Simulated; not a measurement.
# CsH: vibrational free energy, entropy and heat capacity

Computed with DFT PBE, scalar-relativistic, plane waves, PAW. Settings: 420 eV plane-wave cutoff, Γ-centred 9×9×9 mesh, fixed occupations. No spin polarisation. Phonons by linear response, acoustic sum rule imposed.

Equilibrium structure at this level:
```
CELL_PARAMETERS angstrom
2.27528 1.31363 3.71435
-2.27528 1.31363 3.71435
0.00000 -2.62727 3.71435
ATOMIC_POSITIONS crystal
Cs 0.50000 0.50000 0.50000
H 0.00000 0.00000 0.00000
```

The structure comes from a generated guess, relaxed at this level; another structure or a mixture of phases may lie lower. Spin–orbit coupling is left out, which matters for heavy elements.

Force constants from linear response on a 3×3×3 q mesh, interpolated to a fine mesh.

(1) What is the zero-point energy per atom?

(2) How large are the vibrational entropy and heat capacity at 300 K?

(3) Tabulate them against temperature.

Answers

(1) 48.3 meV.

(2) S = 4.51 k_B and C_V = 2.48 k_B per atom, 83 % of the Dulong–Petit value.

(3)
```
T (K)  F_vib (meV/atom)  S (k_B/atom)  C_V (k_B/atom)
  100              37.7          2.33            1.55
  200              12.0          3.57            2.12
  300             -23.0          4.51            2.48
  400             -65.2          5.25            2.67
  500            -113.1          5.86            2.78
  600            -165.9          6.37            2.84
  700            -222.8          6.82            2.88
  800            -283.2          7.20            2.91
  900            -346.8          7.55            2.93
 1000            -413.2          7.86            2.94
```

Time and hardware: the PBE phonon run behind this took 4.7 min of wall time on one thread of Intel Xeon 6975P-C (Granite Rapids), with a peak memory of 1.3 GiB. Command: `dft run input.yaml --threads 1 --pin off --max-ram 2048MiB --backend cpu --events-out ev --progress --plain --runs-dir out`. The host was shared, and the program was a development build.
